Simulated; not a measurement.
All numbers below come from an electronic-structure code, DFT PBE, scalar-relativistic, plane waves, PAW. Each cell gets a short relaxation within its symmetry: 420 eV, a coarse mesh through Γ, smearing of 0.2 eV, at most 16 steps to 0.08 eV/Å and 0.8 GPa. No spin polarisation. Energies are free energies per atom, good to about 0.1 eV/atom between metallic cells, end volumes are rough, and groups of ends are read at 0.1 Å.

Two trial cells of Bi2Pb3, not yet relaxed:

A.

```
Bi Pb
1.0
     3.57706    2.06522    2.96188
    -3.57706    2.06522    2.96188
     0.00000   -4.13043    2.96188
Bi Pb
2 3
Direct
  0.25404 0.25404 0.25404
  0.74596 0.74596 0.74596
  0.24521 0.75479 0.50000
  0.50000 0.24521 0.75479
  0.75479 0.50000 0.24521
```

B.

```
Bi Pb
1.0
     4.55833    0.00000    0.00000
    -2.27916    3.94763    0.00000
     0.00000    0.00000    9.59972
Bi Pb
2 3
Direct
  0.00000 0.00000 0.78802
  0.00000 0.00000 0.21198
  0.33333 0.66667 0.50000
  0.66667 0.33333 0.50000
  0.00000 0.00000 0.00000
```

Task: Does the order of the two change on relaxation?

Result: As given, A is lower by 2.38 eV/atom. Relaxed, A is lower by 0.34 eV/atom, so the order holds. A goes from R32 at 26.3 Å³/atom to R32 at 40.8 Å³/atom and gains 1.17 eV/atom. B goes from P6/mmm at 34.5 Å³/atom to P6/mmm at 49.0 Å³/atom and gains 3.20 eV/atom. The closest pair in A goes from Bi–Pb at 2.82 Å to Bi–Pb at 3.24 Å. The closest pair in B goes from Bi–Pb at 2.03 Å to Bi–Pb at 3.09 Å. At the end: counting all near atoms (those within 1.25 times the shortest distance at each site; a plus sign parts nearer from farther groups; a slash parts the counts of unlike sites), A has Bi 6, Pb 8 and B has Bi 8, Pb 2/3+6.

Spin–orbit coupling, which can matter for Bi and Pb, is left out.

Of two of the runs behind this (PBE cell relaxation; inputs of 5 atoms), the shorter needed 33 s of wall time and the longer 60 s, on one thread of Intel Xeon Platinum 8375C (Ice Lake). Launch command: `dft run input.yaml --threads 1 --pin off --max-ram 2560MiB --backend cpu --events-out ev --progress --plain --runs-dir out`. The hosts were shared, so the times are rough. The program was a development build.
